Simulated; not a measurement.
ZrO₂ (fluorite), relaxed with r2SCAN: it is cubic, Fm-3m (No. 225); conventional cell a = 5.089 Å, 10.99 Å³ an atom. Around Zr lie 8 O at 2.20 Å; around O lie 4 Zr at 2.20 Å. One-shot G0W0@PBE in a plane-wave code on a 6×6×6 mesh (contour deformation, no spin-orbit coupling), from a PBE gap of 3.361 eV over the mesh points (the G0W0 gap is indirect on the mesh); the number N of bands summed and the screening cutoff rise together. (Simulation; spin polarisation is off.)

```
  N  cutoff (eV)  1000/N  G0W0 gap (eV)
 86          100  11.628          4.651
192          180   5.208          4.807
```

Question: Lay a straight line in 1000/N through these rows.

Answer: The slope is -0.0243 eV per unit of 1000/N and the intercept 4.934 eV.

Question: Predict the gap at N = 362 (260 eV).

Answer: 4.934 + (-0.0243) × 2.762 = 4.867 eV; the run gives 4.896 eV, +0.029 eV from the line.

Question: With that run's result added, what limit do the last two rows suggest?

Answer: Their slope is (4.896 − 4.807)/(2.762 − 5.208) = -0.0364, which meets 1/N = 0 at 5.00 eV, against 4.934 eV from the first line. The slope steepens, so 1/N isn't yet asymptotic and the true limit probably lies higher still; the k mesh isn't extrapolated.

Timing: 3 timed runs behind this (inputs of 3 atoms) needed 18 to 29 s of wall time each, on one NVIDIA H100 GPU, with 2 threads of AMD EPYC 7R13 (Zen 3). The hosts were shared with other jobs. The program was a development build.
